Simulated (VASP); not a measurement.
SrTe, 2 atoms in the cell. It takes space group Cmmm (No. 65, orthorhombic). Conventional cell: a = 5.702 Å, b = 5.835 Å, c = 4.079 Å, α = 90.00°, β = 90.00°, γ = 90.00°. Sr (site symmetry mmm) has 8 Te at 3.51 to 3.56 Å as nearest neighbours. Te (site symmetry mmm) has 8 Sr at 3.51 to 3.56 Å as nearest neighbours. The cell was built by a generator and needn't be a form met in nature. The cell isn't the ideal one: shear_xy strain +2.3%.

| Item | Value |
| --- | --- |
| Program | VASP 6.6.1 |
| Task | single point |
| Functional | HSE06 |
| Potentials or basis | VASP PAW PBE potentials, release 64 (Sr_sv, Te) |
| Cutoff | 520 eV |
| k mesh | 4 × 4 × 4 |
| Occupations | gaussian, width 0.01 eV |
| Spin | no spin polarisation |
| Dipole correction | no |
| Exchange at q = 0 | truncated |
| Grid for exact exchange (PRECFOCK) | Normal |
| Screening parameter | 0.2079 1/A |
| Further INCAR settings | ALGO = Normal; EDIFF = 1e-06; NBANDS = 15 |

Potentials or basis: VASP PAW PBE potentials, release 64 (Sr_sv, Te).

The run is started by

```sh
$ cat potpaw_PBE.64/Sr_sv/POTCAR potpaw_PBE.64/Te/POTCAR > POTCAR
$ cp INCAR.step1 INCAR
$ mpirun -np 1 vasp_std > vasp.out
$ cp INCAR.step2 INCAR
$ mpirun -np 1 vasp_std > vasp.out
```

Hardware: 1 thread of Intel(R) Xeon(R) Platinum 8559C (Emerald Rapids) (shared host).

Task: Estimate the wall time of this run.

Result: It took 9.8 min on 1 thread of Intel(R) Xeon(R) Platinum 8559C (Emerald Rapids), on a shared host, peak memory 0.29 GiB. Counts: scf iterations 9, k points 21.
